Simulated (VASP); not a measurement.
A run of VASP 6.6.1 is set up as follows.

File INCAR:

```
SYSTEM = CaSe
PREC = Accurate
ENCUT = 520
EDIFF = 1E-6
ISMEAR = 0
SIGMA = 0.03
LREAL = .False.
LASPH = .True.
NELM = 120
ALGO = Normal
ISIF = 2
LWAVE = .False.
LCHARG = .False.
LDIPOL = .True.
IDIPOL = 3
DIPOL = 0.5 0.5 0.500
GGA = PE
IVDW = 12
IBRION = 2
NSW = 90
EDIFFG = -0.01
KPAR = 4
```

KPOINTS

```
regular mesh
0
Gamma
  6 6 1
  0 0 0
```

File POSCAR:

```
CaSe
1.0
    4.1557372200      0.0000000000      0.0000000000
    0.0000000000      4.1557372200      0.0000000000
    0.0000000000      0.0000000000     28.6927500000
Ca Se
6 6
Direct
    0.0000000000      0.0000000000      0.2439640700
    0.5000000000      0.5000000000      0.3463784400
    1.0000000000      1.0000000000      0.4487928100
    0.5000000000      0.5000000000      0.5512071900
    1.0000000000      1.0000000000      0.6536215600
    0.5000000000      0.5000000000      0.7560359300
    0.5000000000      0.5000000000      0.2439640700
    0.0000000000      1.0000000000      0.3463784400
    0.5000000000      0.5000000000      0.4487928100
    0.0000000000      1.0000000000      0.5512071900
    0.5000000000      0.5000000000      0.6536215600
    0.0000000000      1.0000000000      0.7560359300
```

Potentials or basis: VASP PAW PBE potentials, release 64 (Ca_sv, Se).

Launch:

```console
$ cat potpaw_PBE.64/Ca_sv/POTCAR potpaw_PBE.64/Se/POTCAR > POTCAR
$ mpirun -np 4 vasp_std > vasp.out
```

Task: Estimate the band gap on the k mesh.

Result: 2.07 eV, direct.

Task: What does it give for the dispersion energy per atom?

Result: -0.313 eV.

The path:
```
step  energy change (eV)  largest force (eV/Å)  pressure (GPa)
   1              0.0000                0.3802           -0.38
   2             -0.0215                0.2720           -0.38
   3             -0.0417                0.1803           -0.35
   4             -0.0475                0.0893           -0.35
   5             -0.0493                0.0572           -0.36
   6             -0.0502                0.0372           -0.36
   7             -0.0506                0.0141           -0.36
   8             -0.0507                0.0060           -0.36
```

Time and hardware: the PBE+D3(BJ) relaxation behind this (12 atoms in its input) took 16 min of wall time on 4 MPI ranks of Intel Xeon Platinum 8259CL (Skylake/Cascade Lake). The host was shared, so the time is rough.
